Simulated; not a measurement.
**Computed properties of Ca2TeS (ordering on rocksalt)**

All numbers come from a plane-wave code. Note: simulated data, non-magnetic, for a generated structure that need not be the stable one.

Structure: Ca2TeS, ordered on the rocksalt lattice (R-3m) with 4 atoms a cell, at its r2SCAN minimum. It is trigonal, R-3m (No. 166); conventional cell a = 4.257 Å, c = 21.042 Å, 27.52 Å³ an atom. S has 6 Ca at 2.92 Å; Te has 6 Ca at 3.12 Å; Ca has 3 S at 2.92 Å and 3 Te at 3.12 Å.

```
CELL_PARAMETERS angstrom
2.12839 1.22883 7.01392
-2.12839 1.22883 7.01392
0.00000 -2.45765 7.01392
ATOMIC_POSITIONS crystal
S 0.00000 0.00000 0.00000
Te 0.50000 0.50000 0.50000
Ca 0.25833 0.25833 0.25833
Ca 0.74167 0.74167 0.74167
```

Relaxed lattice by functional, symmetry kept:
```csv
functional,k mesh,a (Å),c (Å),volume (Å³/atom)
PBE,6×6×6,4.263,21.131,27.72
r2SCAN,6×6×6,4.257,21.042,27.52
```

Gaps on the r2SCAN cell, each the least over its mesh and the special points:
```csv
level,k mesh,gap (eV),kind,edges,least direct gap (eV),rough cost
PBE,8×8×8,1.39,indirect,Γ → F,2.27,30 core-seconds
PBE+SOC,8×8×8,1.14,indirect,Γ → F,2.19,2.4 core-minutes
r2SCAN,8×8×8,1.76,indirect,Γ → F,2.66,50 core-seconds
"G0W0@PBE (328 empty bands, 120 eV, 4×4×4)",4×4×4,2.83,–,Γ → F (mesh),–,15 core-minutes
```
PBE: smearing of 0.02 eV; the others have fixed occupations.
Wave cutoffs: 420 eV, 500 eV (r2SCAN).
The G0W0 gap is PBE's gap over the path plus the quasiparticle shift read on the mesh. G0W0 values are finite-basis, finite-mesh values.
Costs come from shared machines and give only the order; PBE's includes the band path.

With r2SCAN the valence top lies at Γ and the conduction bottom at F, 1.76 eV higher; the smallest vertical gap, at F, is 2.66 eV. Spin-orbit coupling changes the PBE gap by -0.25 eV, to 1.14 eV.

For gaps to 0.1 eV, spin-orbit coupling (up to 0.25 eV here) has to be included. Among these functionals the gap stays indirect.

Only the levels marked +SOC include spin-orbit coupling.
